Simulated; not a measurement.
## Charge transition levels of Cr started on a Ta site in cubic perovskite KTaO3

Supercell of 40 atoms (a = 7.971 Å, b = 7.971 Å, c = 7.971 Å, α = 90.00°, β = 90.00°, γ = 90.00°), the single k point (¼, ¼, ¼) without its symmetry partners, the program with PAW and plane waves, without spin–orbit coupling. Each charge state was relaxed with PBEsol; where several starts ran, each row takes the lowest. The valence top and gap of the host come from its small cell on a dense mesh, with the band extrema sought between the mesh points, lined up by the mean potential. Energies hold the monopole and alignment terms (assumed dielectric constant 200) and put the Fermi level at the host's valence top.

PBEsol (host gap 2.13 eV):

```csv
charge,energy less that of q = +1 (eV),moment (μB),nearest atoms to the placed atom or the middle of the vacant sites (Å)
+1,0.000,0.0,"O 1.66, O 1.66, O 1.66, O 2.11, O 2.11, O 2.11"
0,0.873,1.0,"O 1.70, O 1.70, O 1.77, O 2.15, O 2.15, O 2.17"
−1,2.097,2.0,"O 1.80, O 1.80, O 2.02, O 2.02, O 2.13, O 2.13"
−2,3.344,3.0,"O 2.02, O 2.02, O 2.02, O 2.02, O 2.03, O 2.03"
```

Where do the PBEsol transition levels lie? A level (q/q′) is [E(q′) − E(q)]/(q − q′).

Among the charges computed, from the valence top: (+1/0) at 0.87 eV; (0/−1) at 1.22 eV; (−1/−2) at 1.25 eV.

Each state relaxed from few starts and may have missed a lower structure; the structure can change with the charge, also beyond the atoms listed.

The alignment term reaches 0.40 eV here, and the levels are uncertain by a good part of that.

The ideal cubic host may itself distort around the defect, which enters these energies.

Two levels within 0.05 eV of each other coincide within the errors.

The moments rise from zero to three as electrons are added, as expected for Cr passing from formal Cr⁶⁺ (d⁰) to Cr³⁺ (d³) with parallel t₂g spins. The shortest Cr–O distance grows at every step, from 1.66 to 2.02 Å. Empty t₂g orbitals favour short, strongly covalent bonds to some oxygens and leave others weakly bound, whereas filling these π-antibonding orbitals removes that gain, and the distances become nearly equal at d³.

All three levels lie mid-gap. With the Fermi level in the upper gap, the −2 state is lowest among the charges computed, so Cr on Ta would act as a deep acceptor and compensate donors. The near coincidence of the last two levels suggests that relaxation and exchange gains at d³ largely offset the added Coulomb repulsion; a stable Fermi-level window for Cr⁴⁺ is therefore not established. The host gap is well below experiment, as is usual for a semilocal functional, so the depths below the conduction band are not quantitative ionisation energies.

Wall times: PBEsol single point (7 runs), 0.3 to 22 s each on 2 to 8 threads, plus one NVIDIA GB300 GPU for 2 of the runs; PBEsol relaxation (4 runs, 40 atoms), 34 s to 1.7 min each on one NVIDIA H100 GPU, with 2 threads. They ran on 2 to 8 threads of AMD EPYC 7R13 or Arm Neoverse V2 (where recorded), plus one NVIDIA GB300 or H100 GPU for 6 of the runs. Launch command of the longest: `dft run in.yaml --threads 2 --pin off --max-ram 19000MiB --runs-dir r --events-out ev --progress --plain --backend cuda --devices 0, --max-vram 18GiB`. Each time covers all that its run computed. Some machines were shared with other jobs. The program was a development build.
